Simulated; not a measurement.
**RhO₂: reading a single point**

```
Rh O
1.0
     4.62023    0.00000    0.00000
     0.00000    4.62023    0.00000
     0.00000    0.00000    3.03712
Rh O
2 4
Direct
  0.00000 0.00000 0.00000
  0.50000 0.50000 0.50000
  0.30400 0.30400 0.00000
  0.69600 0.69600 0.00000
  0.80400 0.19600 0.50000
  0.19600 0.80400 0.50000
```

Single point with r2SCAN, collinear spin. Cutoff 500 eV, PAW datasets, 5×5×8 Γ-centred k mesh, fermi-dirac filling (width 0.1 eV).

Magnetic state (reached from a saved solution, and it need not be the lowest): Rh1 up, Rh2 up.

Q: Are the atoms at rest?

A: Nearly at rest: the largest force is 0.043 eV/Å.

Q: Metal or insulator?

A: It is a metal, with about 2.9 states/eV a cell as the mean within 0.25 eV of the Fermi level, mostly O p (49 %) and Rh d (49 %).

Q: Give the Bader charges.

A: Bader charges in e: Rh +1.69, O -0.84. In the mean Rh gives up most and O takes most.

Q: What do density and ELF say about some of the short contacts?

A: Rh–O at 1.99 Å: least valence density 0.80 e/Å³ and ELF 0.23 there. Both are smooth PAW fields, read partly inside the augmentation spheres.

Q: How large are the moments?

A: Rh1 +0.36, Rh2 +0.36 μB of spin moment in Bader basins; net size 1.32 μB a cell.

Q: What does the stress say?

A: The pressure is -7.7 GPa (compression positive), so with the atoms held at these fractions the cell would first shrink. The principal stresses -11.0, -11.0, -1.3 GPa differ, so its shape would change too.

Q: What is the formation energy?

A: -0.94 eV an atom against the elements' usual phases (free molecules for gases, crystals otherwise, with no correction for O₂ or N₂), so it is bound against them; other compounds may still compete. Relaxing would lower it.

Origin: a known structure type with other elements, at an estimated volume, so it need not be a known compound.

Timing: the run behind this (6 atoms in its input) took 60 s (wall time) on one thread (processor not recorded). The program was a development build.
